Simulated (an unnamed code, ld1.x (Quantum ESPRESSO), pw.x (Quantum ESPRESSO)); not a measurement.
Zr (Z = 40): does the TM potential hold in the solid?

```
Element                 : Zr
Generator               : ld1.x (Quantum ESPRESSO) 7.5
Type                    : norm-conserving Troullier–Martins (Kleinman–Bylander form)
Functional              : PBE
Relativity              : scalar-relativistic
Frozen core             : [Kr]
Valence charge          : 4
Reference configuration : 4d2 5s2 5p0
Partial waves           : 5p (bound, empty): rc 4.20 bohr; 4d (bound): rc 2.20 bohr; 5s (bound): rc 3.40 bohr
Local potential         : the s channel
Core correction         : a·sin(br)/r model core inside 2.25 bohr
```

Crystal test: bcc Zr in pw.x 7.5, no spin, 13³ k-points, Fermi–Dirac smearing 0.01 Ry, cutoffs 50/200 Ry. The reference is all-electron LAPW (unnamed code) with the same functional, mesh and smearing; V0 and B0 come from Birch–Murnaghan fits to the pressures at five volumes. Errors are pseudo minus all-electron; Δ is the rms difference of the E(V) curves that follow from these fits, minima aligned, over ±6 % about the mean V0. Mesh and smearing are coarse, so the numbers serve the comparison and aren't converged zero-temperature values; the lattice is a test structure that the element need not adopt.

```csv
V (Å³/atom),P all-electron (GPa),P pseudo (GPa)
21.920,4.41,9.89
22.497,1.91,6.80
23.074,-0.34,4.04
23.651,-2.37,1.55
24.228,-4.19,-0.68
```

All-electron: a0 = 3.582 Å (V0 = 22.98 Å³/atom), B0 = 86.4 GPa.

Pseudopotential: mean pressure error (GPa): +4.43; a0 (Å): 3.636; a0 error (%): +1.52; B0 error (%): +5.6; Δ (meV/atom): 20.8. The largest radius (4.20 bohr) exceeds half the bond length (2.93 bohr), so the spheres overlap, which is one possible source of error among others. This is a poor potential for the solid.

Task: At the middle volume, how do free energy and pressure move when the wave cutoff is lowered (ecutrho kept at four times it)?

Result:

```csv
cutoff (Ry),shift of F (meV/atom),shift of P (GPa)
22,+376.1,-10.62
30,+27.8,-1.34
40,+0.8,+0.03
```

The run at the middle volume (84 k-points, 8 iterations) took about 9.5 s on one core of a shared host (Neoverse-V1, 32 threads, 247 GiB, load 18).
